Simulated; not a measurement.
**Two states of CrWO4**

```
W Cr O
1.0
     4.69837    0.00000    0.00000
     0.72944    5.78223    0.00000
    -0.21005   -0.12524    4.86787
W Cr O
2 2 8
Cartesian
  0.1726 0.9712 1.2375
  5.0452 4.6858 3.6304
  2.7571 3.7861 1.1941
  2.4607 1.8709 3.6738
  1.3375 1.9817 2.0635
  3.8802 3.6753 2.8044
  1.5687 5.0412 2.0815
  3.6491 0.6158 2.7864
  3.7158 2.1857 0.4722
  1.5019 3.4713 4.3957
  4.3113 5.2399 0.2444
  0.9065 0.4171 4.6235
```

The numbers come from plane-wave PAW DFT: PBE, with U_eff = 4.08 eV on Cr d, U_eff = 3.46 eV on W d (all-electron-ortho-atomic projectors), 420 eV, 4×3×4 (shifted by 0.5, 0, 0 steps) k points, fermi-dirac occupations (width 0.0122 eV). Nothing was relaxed.

State A: Cr3 up, Cr4 up (collinear spin). State B: Cr3 up, Cr4 down (collinear spin).

Q: Which state is lower, and how do they differ?

A: State B is lower by 4.0 meV an atom at zero smearing.

```json
{"state": "A", "free energy (meV/atom)": "4.0", "largest moment in a small sphere (μB)": "2.96", "net moment (μB/cell)": "8.00", "gap on mesh (eV)": "1.04", "pressure (GPa)": "18.5", "largest force (eV/Å)": "1.32"}
{"state": "B", "free energy (meV/atom)": "0.0", "largest moment in a small sphere (μB)": "2.95", "net moment (μB/cell)": "0.00", "gap on mesh (eV)": "1.52", "pressure (GPa)": "18.2", "largest force (eV/Å)": "1.26"}
```

Origin: a known structure type with other elements, at an estimated volume, so it need not be a known compound. Caveats: an odd or shifted mesh can miss the band edges, so this level's true gap may be smaller; no spin-orbit coupling, which can shift this gap by tenths of an eV; atoms or cell far from equilibrium.

Run times: of two timed runs behind this (inputs of 12 atoms), the shorter needed 29 s of wall time and the longer 59 s, on 2 threads (processor not recorded). The program was a development build.
